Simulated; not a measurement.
The computed numbers are results of PBE, scalar-relativistic (no spin polarisation) in a plane-wave PAW code at 420 eV, 10×10×10 k-mesh, Gaussian smearing of 0.05 eV. The datasets are the program's generated set soft_2.

A crystal of composition XO3, relaxed at this level of theory, gives this pattern between 10° and 80°.

Cu Kα1 powder pattern (kinematic, no thermal factors).
| 2θ (°) | relative intensity |
| --- | --- |
| 24.66 | 100 |
| 35.16 | 21 |
| 50.57 | 24 |
| 57.05 | 30 |
| 63.09 | 7 |
| 74.33 | 12 |
| 79.69 | 12 |

Which lattice and cell does the pattern come from?

Cubic, space group Pm-3m (No. 221), a = 3.607 Å, b = 3.607 Å, c = 3.607 Å, α = 90.00°, β = 90.00°, γ = 90.00°. The line positions fix the lattice at most, not the space group, and lines under 1 % of the strongest aren't listed; this is the group of the computed cell.

A compound XO3 has these computed properties.

```yaml
Band_gap: zero (metallic)
Density_of_states_at_the_Fermi_level: 0.71 states/(eV·atom)
Bader_charges: X 2.17; O -0.72 e
Formation_energy_from_the_elements_0_K_uncorrected: -1.25 eV/atom
Bulk_modulus_Birch–Murnaghan: 196 GPa
Pressure_derivative_B0′: 4.6
```

Sites: X on 1a, O on 3d.

Which element is X?
A. Ti
B. Fe
C. Cr
D. V

C. X is Cr, so the compound is CrO3.

The start was a prototype's sites filled with these elements. The Crystallography Open Database lists the compound in space group Ama2, so this is a trial structure. The ideal cubic cell shuts out tilts of the octahedra, which such structures often take.

Spin polarisation wasn't allowed in this run, so with an open shell this may not be the ground state. Compounds of this kind are often insulators, so the metal found may come from the functional, which lacks a U or exact exchange, or from the structure.

Cost: 8 of the runs behind this (PBE single point; inputs of 4 atoms) took 0.61 to 13 s of wall time each (median 0.72 s), on 2 threads of AMD EPYC 9R45 (Zen 5). Launch command: `dft run input.yaml --threads 2 --pin off --max-ram 2662MiB --backend cpu --events-out ev --progress --plain --runs-dir out`. The hosts were shared, and the program was a development build.
